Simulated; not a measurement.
# TiSb: reading a single point

```
CELL_PARAMETERS angstrom
2.00176 3.43042 -0.01431
-2.01977 3.44082 0.03363
-0.07342 0.01708 6.11958
ATOMIC_POSITIONS crystal
Ti 0.98996 0.08700 0.95886
Sb 0.91510 0.04492 0.53214
Ti 0.36058 0.30010 0.27981
Sb 0.71864 0.69975 0.73623
```

Single point with PBE0, collinear spin. Cutoff 420 eV, PAW datasets, 5×5×3 Γ-centred k mesh, fermi-dirac filling (width 0.1 eV).

Magnetic state (reached from a saved solution, and it need not be the lowest): Ti3 up.

- Forces: The largest is on Sb2: 9.87 eV/Å, components (1.79, 6.77, -6.96). It makes 159° with the line to a nearest neighbour, Sb4 at 2.25 Å, pointing away from it.
- Electronic structure: It is a semimetal on this mesh, with about 0.067 states/eV a cell as the mean within 0.25 eV of the Fermi level, mostly Ti d (69 %) and Sb p (13 %).
- Stress: The pressure is 29.5 GPa (compression positive), so with the atoms held at these fractions the cell would first expand; the forces are large, so a full relaxation may end otherwise. The principal stresses 7.9, 32.2, 48.4 GPa differ, so its shape would change too.
- Moments: Ti3 +1.50 μB of spin moment in Bader basins; net size 2.03 μB a cell.

Origin: a cell with a point defect, so it need not be a known compound. Caveats: the k mesh is coarse if the cell is a metal; atoms or cell far from equilibrium; the exchange threshold is loose for a stress; the SCF threshold is loose for a stress.

Timing: the run behind this (4 atoms in its input) needed 7.7 min (wall time) on 2 threads (processor not recorded). The program was a development build.
